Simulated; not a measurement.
All numbers below come from DFT PBE, scalar-relativistic, plane waves, PAW, and for the lanthanide a 4f-in-core norm-conserving potential. All cells share a 770 eV cutoff and Γ-centred k meshes spaced about 0.3 Å⁻¹ or finer (0.25 for metals, 2π included). No spin polarisation in the final relaxations.

All energies are static (0 K, no zero-point motion). All come from trial cells, and lower structures may exist.

**Question.** Which of these relaxed structures of Er4Br is the lowest in energy?
A.

Space group Cmmm (No. 65). a = 7.967 Å, b = 10.583 Å, c = 3.544 Å, α = 90.00°, β = 90.00°, γ = 90.00°
```tsv
atom	site	symmetry	x	y	z
Er	4j	m2m	0.5000	0.7304	0.5000
Er	4g	2mm	0.2047	0.0000	0.0000
Br	2c	mmm	0.5000	0.0000	0.5000
```

B.

Space group I4/m (No. 87). a = 7.379 Å, b = 7.379 Å, c = 5.611 Å, α = 90.00°, β = 90.00°, γ = 90.00°
```tsv
atom	site	symmetry	x	y	z
Er	8h	m..	0.1618	0.3616	0.0000
Br	2a	4/m..	0.0000	0.0000	0.0000
```

C.

Space group I4/mmm (No. 139). a = 5.613 Å, b = 5.613 Å, c = 9.371 Å, α = 90.00°, β = 90.00°, γ = 90.00°
```tsv
atom	site	symmetry	x	y	z
Er	4c	mmm.	0.0000	0.5000	0.0000
Er	4e	4mm	0.0000	0.0000	0.2047
Br	2b	4/mmm	0.5000	0.5000	0.0000
```

**Answer.** A. It has space group Cmmm (No. 65); the next, C, with space group I4/mmm (No. 139), lies 68 meV/atom higher. Counting Er atoms around Br (those within 1.25 times the shortest such distance or 1.15 times the sum of covalent radii, 1.27 where that leaves under three), the lowest and the next both have Br 6.

Cells relaxed within their symmetry can be saddle points. Some structure types and database cells were kept out of the candidates from the start, so a known form may be missing.

The lanthanide is trivalent by construction, without f bands, f moments or other valences.

Time and hardware: 6 of the runs behind this (PBE cell relaxation; inputs of 5 atoms) took 1.9 to 5.8 min of wall time each (median 3.9 min), on one thread of Intel Xeon Platinum 8259CL (Skylake/Cascade Lake). Launch command: `dft run input.yaml --threads 1 --pin off --max-ram 2816MiB --backend cpu --events-out ev --progress --plain --runs-dir out`. The hosts were shared, so the times are rough. The program was a development build.
